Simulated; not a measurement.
Theory: DFT PBE, scalar-relativistic, plane waves, PAW. All cells share a 420 eV cutoff and Γ-centred k meshes spaced about 0.3 Å⁻¹ or finer (0.25 for metals, 2π included). Collinear spin where magnetic atoms keep a moment.

Relaxed structures of Tl3ReTe4, with energies over the first row. Coordination counts Te atoms around Re and Tl (those within 1.25 times the shortest such distance or 1.15 times the sum of covalent radii; a plus sign parts nearer from farther groups; the shortest distance is added where it is long for a bond; a slash parts the counts of unlike sites).

```
#   form                            sites  V (Å³/atom)                          coordination  ΔE (meV/atom)                             moments
1  I-43m              Tl 6b; Re 2a; Te 8c         36.1               Tl 4+4 from 3.4 Å, Re 4              0  ferromagnetic moments up to 0.2 μB
2   Pmm2  Tl 1a, 1b, 1d; Re 1c; Te 2g, 2h         32.8  Tl 2/6 from 3.3 Å/6 from 3.4 Å, Re 6             41                          no moments
3  P-3m1      Tl 1b, 2c; Re 1a; Te 2d, 2d         31.7             Tl 3+3/6 from 3.5 Å, Re 6             48                          no moments
4  P-43m              Tl 3c; Re 1a; Te 4e         44.7                            Tl 4, Re 4             97                          no moments
```

A further structure, relaxed alike (no moments):

```
CELL_PARAMETERS angstrom
3.31207 0.00000 0.00000
0.00000 3.31207 0.00000
0.00000 0.00000 21.14059
ATOMIC_POSITIONS crystal
Tl 0.50000 0.50000 0.23227
Tl 0.50000 0.50000 0.50000
Tl 0.50000 0.50000 0.76773
Re 0.50000 0.50000 0.00000
Te 0.00000 0.00000 0.92178
Te 0.00000 0.00000 0.07822
Te 0.00000 0.00000 0.36500
Te 0.00000 0.00000 0.63500
```

Q: Where does it fall in the ranking, and at what energy?

A: It is the highest, 112 meV/atom above row 1, with space group P4/mmm (No. 123) and 29.0 Å³/atom. Counting Te atoms around Re and Tl, this cell has Tl 4+4 from 3.7 Å/8 from 3.7 Å, Re 8 and row 1 has Tl 4+4 from 3.4 Å, Re 4. Tl on a site of symmetry 4mm is surrounded by 4 Tl at 3.31 Å, 4 Te at 3.65 Å and 4 Te at 4.01 Å; Tl on a site of symmetry 4/mmm has 4 Tl at 3.31 Å and 8 Te at 3.69 Å; Re has 8 Te at 2.87 Å and 4 Re at 3.31 Å; Te on its first site is surrounded by 4 Re at 2.87 Å, 5 Te at 3.31 Å and 4 Tl at 4.01 Å; 1 more site not described.

For metals, differences of a few meV/atom aren't resolved. Weakly bound directions are ill-defined at this level, which has no dispersion term (P4/mmm), and this can change margins and order among such cells. These runs have no spin–orbit coupling, which can matter for Re, Te and Tl. A magnetic state wasn't ruled out in cells without spin, among them P4/mmm. Another magnetic order may lie lower. Trial moments fell under 0.15 μB along the way in Pmm2, P-3m1 and P-43m; another start might hold them. Cells relaxed within their symmetry can be saddle points.

Wall times with 8 atoms in the input, where recorded: PBE single point (4 runs), 41 to 97 s each; PBE cell relaxation (5 runs), 3.4 to 14 min each. They ran on one thread of Arm Neoverse V1. Launch command: `dft run input.yaml --threads 1 --pin off --max-ram 2560MiB --backend cpu --events-out ev --progress --plain --runs-dir out`. This isn't a like-for-like benchmark. The hosts were shared, so the times are rough. The program was a development build.
